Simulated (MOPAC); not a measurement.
# PM7 on WSe2: a test of settings, part 2 of 2

Aim: start from a run with usual settings and see what each changed setting does to the results.

MOPAC 23.2.5.

### 6 Change: method = MNDOD

File run.mop:

```
MNDOD 1SCF GRADIENTS AUX(PRECISION=6) THREADS=1
crystal as a cluster of 3x3x1 conventional cells

W 0.000000 1 0.000000 1 9.000000 1
Se 0.000000 1 1.921333 1 10.672719 1
Se 1.663923 1 0.960667 1 7.327281 1
W -1.663923 1 2.882000 1 9.000000 1
Se -1.663923 1 4.803333 1 10.672719 1
Se 0.000000 1 3.842666 1 7.327281 1
W -3.327846 1 5.763999 1 9.000000 1
Se -3.327846 1 7.685332 1 10.672719 1
Se -1.663923 1 6.724666 1 7.327281 1
W 3.327846 1 -0.000000 1 9.000000 1
Se 3.327846 1 1.921333 1 10.672719 1
Se 4.991770 1 0.960667 1 7.327281 1
W 1.663923 1 2.882000 1 9.000000 1
Se 1.663923 1 4.803333 1 10.672719 1
Se 3.327846 1 3.842666 1 7.327281 1
W 0.000000 1 5.763999 1 9.000000 1
Se 0.000000 1 7.685332 1 10.672719 1
Se 1.663923 1 6.724666 1 7.327281 1
W 6.655693 1 -0.000000 1 9.000000 1
Se 6.655693 1 1.921333 1 10.672719 1
Se 8.319616 1 0.960667 1 7.327281 1
W 4.991770 1 2.882000 1 9.000000 1
Se 4.991770 1 4.803333 1 10.672719 1
Se 6.655693 1 3.842666 1 7.327281 1
W 3.327846 1 5.763999 1 9.000000 1
Se 3.327846 1 7.685332 1 10.672719 1
Se 4.991770 1 6.724666 1 7.327281 1
Tv 9.983539 1 -0.000000 1 0.000000 1
Tv -4.991770 1 8.645999 1 0.000000 1
```

Launch:

```console
$ mopac run.mop
```

Log:

```text
[... start of the log left out ...]
    19         W          6.6557     -0.0000      9.0000
    20        Se          6.6557      1.9213     10.6727
    21        Se          8.3196      0.9607      7.3273
    22         W          4.9918      2.8820      9.0000
    23        Se          4.9918      4.8033     10.6727
    24        Se          6.6557      3.8427      7.3273
    25         W          3.3278      5.7640      9.0000
    26        Se          3.3278      7.6853     10.6727
    27        Se          4.9918      6.7247      7.3273

 DATA ARE NOT AVAILABLE FOR ELEMENT NO. 34
 DATA ARE NOT AVAILABLE FOR ELEMENT NO. 74

          SOME ELEMENTS HAVE BEEN SPECIFIED FOR WHICH
          NO PARAMETERS ARE AVAILABLE.  CALCULATION STOPPED.

          Parameters for some elements are missing

           Empirical Formula: W9 Se18  =    27 atoms

 ******************************************************************************
 *                                                                            *
 *     Error and normal termination messages reported in this calculation     *
 *                                                                            *
 * Parameters for some elements are missing                                   *
 * JOB ENDED NORMALLY                                                         *
 *                                                                            *
 ******************************************************************************

 TOTAL JOB TIME:             0.00 SECONDS

 == MOPAC DONE ==
```

It took 0.04 s on 1 thread of Arm Neoverse V2, shared host; peak memory 0.013 GiB.

The program refused the job: «Parameters for some elements are missing».

### 7 Change: SCFCRT = 1e-2

run.mop, as its differences from that of step 6:

```diff
@@ -1,2 +1,2 @@
-MNDOD 1SCF GRADIENTS AUX(PRECISION=6) THREADS=1
+PM7 1SCF SCFCRT=1.D-2 GRADIENTS AUX(PRECISION=6) THREADS=1
 crystal as a cluster of 3x3x1 conventional cells
```

Launch:

```console
$ mopac run.mop
```

Log (excerpt; [...] marks lines left out):

```text
[...]
           Empirical Formula: W9 Se18  =    27 atoms
[...]
     SCF FIELD WAS ACHIEVED
[...]
                                                       MOPAC v23.2.5 Linux
          FINAL HEAT OF FORMATION =      18154.65795 KCAL/MOL =   75959.08885 KJ/MOL
          Calculated Heat of Formation is very large, re-run using keyword 'CHECK'
          GRADIENT NORM           =       8888.59504          =       1710.61098 PER ATOM
          IONIZATION POTENTIAL    =          8.098967 EV
          HOMO LUMO ENERGIES (EV) =         -8.099 -3.461
          NO. OF FILLED LEVELS    =         81
          MOLECULAR WEIGHT        =       3075.9300         POINT GROUP:  C2
          SCF CALCULATIONS        =          1
          WALL-CLOCK TIME         =      3.688 SECONDS
          COMPUTATION TIME        =      3.683 SECONDS
[...]
              NET ATOMIC CHARGES AND DIPOLE CONTRIBUTIONS
  ATOM NO.   TYPE          CHARGE      No. of ELECS.   s-Pop       p-Pop       d-Pop
    1          W           0.203474        5.7965     0.76601     1.52043     3.51009
    2         Se          -0.094386        6.0944     1.93127     4.16311
    3         Se          -0.104366        6.1044     1.93164     4.17272
    4          W           0.118805        5.8812     0.76590     1.58083     3.53447
    5         Se          -0.115717        6.1157     1.93193     4.18379
    6         Se          -0.097418        6.0974     1.93029     4.16713
    7          W           0.190164        5.8098     0.76525     1.52940     3.51518
    8         Se          -0.069873        6.0699     1.93184     4.13803
    9         Se          -0.070919        6.0709     1.92935     4.14157
   10          W           0.193831        5.8062     0.76575     1.52997     3.51044
   11         Se          -0.084823        6.0848     1.92885     4.15598
   12         Se          -0.105758        6.1058     1.93338     4.17237
[...]
 * JOB ENDED NORMALLY *
[...]
```

Wall time 3.9 s (1 thread of Arm Neoverse V2, shared host); peak memory 0.013 GiB.

Against the reference run the gap moves by -0.04 eV and the energy by +18.1 meV/atom. The state is unphysical (a heat of formation of +672 kcal/mol an atom), so these numbers say nothing of the crystal.

### 8 Change: cluster = 1x1x1

File run.mop:

```
PM7 1SCF GRADIENTS AUX(PRECISION=6) THREADS=1
crystal as a cluster of 1x1x1 conventional cells

W 0.000000 1 0.000000 1 9.000000 1
Se 0.000000 1 1.921333 1 10.672719 1
Se 1.663923 1 0.960667 1 7.327281 1
Tv 3.327846 1 -0.000000 1 0.000000 1
Tv -1.663923 1 2.882000 1 0.000000 1
```

Launch:

```console
$ mopac run.mop
```

Log (excerpt; [...] marks lines left out):

```text
[...]
           Empirical Formula: W Se2  =     3 atoms
[...]
     SCF FIELD WAS ACHIEVED
[...]
                                                       MOPAC v23.2.5 Linux
          FINAL HEAT OF FORMATION =       2452.03449 KCAL/MOL =   10259.31232 KJ/MOL
          GRADIENT NORM           =       3063.63713          =       1768.79175 PER ATOM
          IONIZATION POTENTIAL    =          8.121601 EV
          HOMO LUMO ENERGIES (EV) =         -8.122 -3.510
          NO. OF FILLED LEVELS    =          9
          MOLECULAR WEIGHT        =        341.7700         POINT GROUP:  C2v
          SCF CALCULATIONS        =          1
          WALL-CLOCK TIME         =      0.281 SECONDS
          COMPUTATION TIME        =      0.277 SECONDS
[...]
                             CARTESIAN COORDINATES
   1    W        0.000000000     0.000000000     9.000000000
   2   Se        0.000000000     1.921333000    10.672719000
   3   Se        1.663923000     0.960667000     7.327281000
           Empirical Formula: W Se2  =     3 atoms
[...]
              NET ATOMIC CHARGES AND DIPOLE CONTRIBUTIONS
  ATOM NO.   TYPE          CHARGE      No. of ELECS.   s-Pop       p-Pop       d-Pop
    1          W           0.312910        5.6871     0.80387     0.63290     4.25032
    2         Se          -0.156442        6.1564     1.92026     4.23619
    3         Se          -0.156469        6.1565     1.92025     4.23622
[...]
 * JOB ENDED NORMALLY *
[...]
```

Wall time 0.31 s (1 thread of Arm Neoverse V2, shared host); peak memory 0.013 GiB.

Against the reference run the gap moves by -0.07 eV and the energy by +6303.8 meV/atom. One cell at the zone centre alone can't describe the crystal. The state is unphysical (a heat of formation of +817 kcal/mol an atom), so these numbers say nothing of the crystal.

### 9 Change: cluster = 4x4x1

File run.mop:

```
PM7 1SCF GRADIENTS AUX(PRECISION=6) THREADS=1
crystal as a cluster of 4x4x1 conventional cells

W 0.000000 1 0.000000 1 9.000000 1
Se 0.000000 1 1.921333 1 10.672719 1
Se 1.663923 1 0.960667 1 7.327281 1
W -1.663923 1 2.882000 1 9.000000 1
Se -1.663923 1 4.803333 1 10.672719 1
Se 0.000000 1 3.842666 1 7.327281 1
W -3.327846 1 5.763999 1 9.000000 1
Se -3.327846 1 7.685332 1 10.672719 1
Se -1.663923 1 6.724666 1 7.327281 1
W 8.319616 1 8.645999 1 9.000000 1
Se -4.991770 1 10.567332 1 10.672719 1
Se -3.327846 1 9.606665 1 7.327281 1
W 3.327846 1 -0.000000 1 9.000000 1
Se 3.327846 1 1.921333 1 10.672719 1
Se 4.991770 1 0.960667 1 7.327281 1
W 1.663923 1 2.882000 1 9.000000 1
Se 1.663923 1 4.803333 1 10.672719 1
Se 3.327846 1 3.842666 1 7.327281 1
W 0.000000 1 5.763999 1 9.000000 1
Se 0.000000 1 7.685332 1 10.672719 1
Se 1.663923 1 6.724666 1 7.327281 1
W -1.663923 1 8.645999 1 9.000000 1
Se -1.663923 1 10.567332 1 10.672719 1
Se 0.000000 1 9.606665 1 7.327281 1
W 6.655693 1 -0.000000 1 9.000000 1
Se 6.655693 1 1.921333 1 10.672719 1
Se 8.319616 1 0.960667 1 7.327281 1
W 4.991770 1 2.882000 1 9.000000 1
Se 4.991770 1 4.803333 1 10.672719 1
Se 6.655693 1 3.842666 1 7.327281 1
W 3.327846 1 5.763999 1 9.000000 1
Se 3.327846 1 7.685332 1 10.672719 1
Se 4.991770 1 6.724666 1 7.327281 1
W 1.663923 1 8.645999 1 9.000000 1
Se 1.663923 1 10.567332 1 10.672719 1
Se 3.327846 1 9.606665 1 7.327281 1
W 9.983539 1 -0.000000 1 9.000000 1
Se 9.983539 1 1.921333 1 10.672719 1
Se 11.647463 1 0.960667 1 7.327281 1
W 8.319616 1 2.882000 1 9.000000 1
Se 8.319616 1 4.803333 1 10.672719 1
Se 9.983539 1 3.842666 1 7.327281 1
W 6.655693 1 5.763999 1 9.000000 1
Se 6.655693 1 7.685332 1 10.672719 1
Se 8.319616 1 6.724666 1 7.327281 1
W 4.991770 1 8.645999 1 9.000000 1
Se 4.991770 1 10.567332 1 10.672719 1
Se 6.655693 1 9.606665 1 7.327281 1
Tv 13.311386 1 -0.000000 1 0.000000 1
Tv -6.655693 1 11.527998 1 0.000000 1
```

Launch:

```console
$ mopac run.mop
```

Log:

```text
[... start of the log left out ...]
    29        Se          4.9918      4.8033     10.6727
    30        Se          6.6557      3.8427      7.3273
    31         W          3.3278      5.7640      9.0000
    32        Se          3.3278      7.6853     10.6727
    33        Se          4.9918      6.7247      7.3273
    34         W          1.6639      8.6460      9.0000
    35        Se          1.6639     10.5673     10.6727
    36        Se          3.3278      9.6067      7.3273
    37         W          9.9835     -0.0000      9.0000
    38        Se          9.9835      1.9213     10.6727
    39        Se         11.6475      0.9607      7.3273
    40         W          8.3196      2.8820      9.0000
    41        Se          8.3196      4.8033     10.6727
    42        Se          9.9835      3.8427      7.3273
    43         W          6.6557      5.7640      9.0000
    44        Se          6.6557      7.6853     10.6727
    45        Se          8.3196      6.7247      7.3273
    46         W          4.9918      8.6460      9.0000
    47        Se          4.9918     10.5673     10.6727
    48        Se          6.6557      9.6067      7.3273

 General Reference for PM7:
 "Optimization of Parameters for Semiempirical Methods VI: More Modifications to the
 NDDO Approximations and Re-optimization of Parameters", J. J. P. Stewart, J. Mol. Mod., 1:32, 19 (2013)

           Empirical Formula: W16 Se32  =    48 atoms

      RHF CALCULATION, NO. OF DOUBLY OCCUPIED LEVELS = 144

 ALL CONVERGERS ARE NOW FORCED ON
 SHIFT=10, PULAY ON, CAMP-KING ON
 AND ITERATION COUNTER RESET
```

Run time: 5 min. Hardware: 1 thread of Arm Neoverse V2, shared host.

The run met its time limit.

### 10 Results

This closing draws on all 2 parts.

| change | ends | gap (eV) | energy (meV/atom) | pressure (GPa) | time |
| --- | --- | --- | --- | --- | --- |
| none | converged | 4.68 | 0 | – | 69 s |
| CUTOFP = 40 | converged | 0.00 | +0.1 | – | 67 s |
| method = PM3 | refused | – | – | – | 0.04 s |
| CUTOFP = 10 | converged | +0.02 | +0.3 | – | 58 s |
| method = MNDOD | refused | – | – | – | 0.04 s |
| SCFCRT = 1e-2 | converged | -0.04 | +18.1 | – | 3.9 s |
| cluster = 1x1x1 | converged | -0.07 | +6303.8 | – | 0.31 s |
| cluster = 4x4x1 | time limit | – | – | – | 5 min |

The first row holds values, the others changes from it. Keys are the program's: temperature in eV (tblite) or K (CP2K), cutoffs in Ry, CUTOFP in Å. Among the numerical settings, cluster = 1x1x1 moves the energy most (+6303.8 meV/atom). 3 of the 7 changes gave no result. The reference state itself is unphysical, so no row gives a property of the crystal; the table shows only how the method answers to its settings.
